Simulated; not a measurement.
AuCu3-type LaPb3

The computed numbers are results of PBE, scalar-relativistic (no spin polarisation) in a plane-wave PAW code at 420 eV, 8×8×8 k-mesh, Gaussian smearing of 0.05 eV; PAW files: the program's generated set soft_2.

```
CELL_PARAMETERS angstrom
4.97846 0.00000 0.00000
0.00000 4.97846 0.00000
0.00000 0.00000 4.97846
ATOMIC_POSITIONS crystal
La 0.00000 0.00000 0.00000
Pb 0.00000 0.50000 0.50000
Pb 0.50000 0.50000 0.00000
Pb 0.50000 0.00000 0.50000
```

The start was a prototype's sites filled with these elements; the Crystallography Open Database holds the compound in this structure.

Cell and atoms are those of this level's equilibrium.

The cell has space group Pm-3m (read at 0.01 Å). In it the stress is 0.00, 0.00, 0.00, 0.00, 0.00, 0.00 GPa and the largest force component 0.000 eV/Å. Each change below starts from this cell, without further relaxation. Stress is in GPa, positive in compression, in the order xx, yy, zz, yz, xz, xy; energies are counted from the cell above and are free energies with the smearing's entropy, which match forces and stress in a metal.

Problem. One atom was moved along a Cartesian axis, and these forces appeared. Which atom, and about how far?
| atom | Fx (eV/Å) | Fy | Fz |
| --- | --- | --- | --- |
| La1 | 0.000 | 0.000 | -0.021 |
| Pb2 | 0.000 | 0.000 | 0.084 |
| Pb3 | 0.000 | 0.000 | -0.147 |
| Pb4 | 0.000 | 0.000 | 0.084 |

Solution. Atom 3 (Pb) is moved by 0.08 Å along z; the energy changes by 5.8 meV per cell.

Problem. What happens when atom 2 (Pb) is moved by 0.12 Å along z?

Solution. The energy changes by 24.2 meV per cell, and the force on it along the shift is -0.404 eV/Å (−F/u = 3.37 eV/Å²). Stress: 0.08, 0.15, 0.10, 0.00, 0.00, 0.00.
| atom | Fx (eV/Å) | Fy | Fz |
| --- | --- | --- | --- |
| La1 | 0.000 | 0.000 | 0.275 |
| Pb2 | 0.000 | 0.000 | -0.404 |
| Pb3 | 0.000 | 0.000 | 0.127 |
| Pb4 | 0.000 | 0.000 | 0.002 |
In a harmonic crystal the energy would rise by −½F·u = ½ × 3.37 × 0.12² eV = 24.2 meV, which matches.

Problem. What stress follows from an engineering strain of 1 % in yy, atoms carried along?

Solution. -0.40, -0.58, -0.40, 0.00, 0.00, 0.00 GPa; the energy changes by 2.3 meV per cell.
The change of the stress over the strain gives a clamped-atom stiffness of about 58 GPa for this component, a secant value that lies under the elastic constant in tension and over it in compression, by several per cent for each per cent of strain.
In a harmonic crystal the energy would rise by V(½Cε² − σ₀ε), with σ₀ the stress of the unstrained cell, = 2.2 meV, close to the run's value; the rest has the sign of the anharmonic part, which a secant stiffness overstates.

Problem. What stress follows from an engineering strain of 2 % in xx, atoms carried along?

Solution. -1.08, -0.79, -0.79, 0.00, 0.00, 0.00 GPa; the energy changes by 8.7 meV per cell.
The change of the stress over the strain gives a clamped-atom stiffness of about 54 GPa for this component, a secant value that lies under the elastic constant in tension and over it in compression, by several per cent for each per cent of strain.
In a harmonic crystal the energy would rise by V(½Cε² − σ₀ε), with σ₀ the stress of the unstrained cell, = 8.3 meV, close to the run's value; the rest has the sign of the anharmonic part, which a secant stiffness overstates.

Problem. All atoms and the cell are disturbed at random:
```
CELL_PARAMETERS angstrom
4.94696 0.03204 -0.02888
0.03204 5.00376 0.04969
-0.02888 0.04969 5.01001
ATOMIC_POSITIONS crystal
La 0.00061 0.02229 0.01533
Pb 0.07838 0.50834 0.52179
Pb 0.44084 0.50859 0.99608
Pb 0.48017 0.96079 0.46680
```
Give the energy change, the stress and the forces.

Solution. 683.2 meV per cell; stress 3.23, 2.53, 3.76, -0.33, 1.57, 0.87 GPa.
```
atom  Fx (eV/Å)      Fy      Fz
 La1     -1.054  -0.145  -0.433
 Pb2     -1.558  -0.348  -0.565
 Pb3      1.634  -0.091   0.351
 Pb4      0.979   0.584   0.647
```

Problem. All atoms and the cell are disturbed at random:
```xyz
4
Lattice="4.9711 0.0300 0.0042 0.0300 4.9793 -0.0492 0.0042 -0.0492 4.9809" Properties=species:S:1:pos:R:3 pbc="T T T"
La    0.2624    0.0577   -0.0253
Pb    0.1148    2.3387    2.4505
Pb    2.2345    2.5766    0.0576
Pb    2.3935   -0.0129    2.4530
```
Give the energy change, the stress and the forces.

Solution. 608.8 meV per cell; stress 2.31, 3.41, 2.68, 0.34, -0.07, -0.72 GPa.
```tsv
atom	Fx (eV/Å)	Fy	Fz
La1	-1.909	-0.201	-0.132
Pb2	-0.648	0.534	0.185
Pb3	1.535	-0.248	-0.213
Pb4	1.021	-0.085	0.160
```

For elements this heavy, spin–orbit coupling would shift levels and gaps; it isn't included here. The relaxed cell is 4 % larger in volume than the cell of this structure in the Crystallography Open Database (29.52 Å³/atom, 1968).

The restoring force on Pb depends strongly on direction. A shift within its square of La neighbours meets 3.37 eV/Å², while a shift out of that square, towards Pb, is much softer. La takes up most of the reaction in the first case; in the second the Pb atoms carry it, and the small force on La even has the opposite sign. Since La–Pb and Pb–Pb contacts are equally long in this structure, the La–Pb contact is intrinsically the stiffer one. Probable reasons are the large La atom pressed into a Pb-sized site, and charge transfer with La 5d–Pb 6p mixing; the forces can't separate these.

Under axial strain the transverse stress is not far below the axial one, so the lattice resists volume change much more than tetragonal shear, as is common in soft, close-packed metals. Every atom sits on an inversion centre, so clamping the atoms hides no internal relaxation under small uniform strain. The restoring forces found here don't establish dynamical stability at all wavevectors.

Cost: 7 timed runs behind this (PBE single point; inputs of 4 atoms) took 4.1 to 20 s of wall time each (median 9.6 s), on 4 threads of Intel Xeon Platinum 8488C (Sapphire Rapids). Launch command: `dft run input.yaml --threads 4 --pin off --max-ram 7168MiB --backend cpu --events-out ev --progress --plain --runs-dir out`. The hosts were shared with other jobs. The program was a development build.
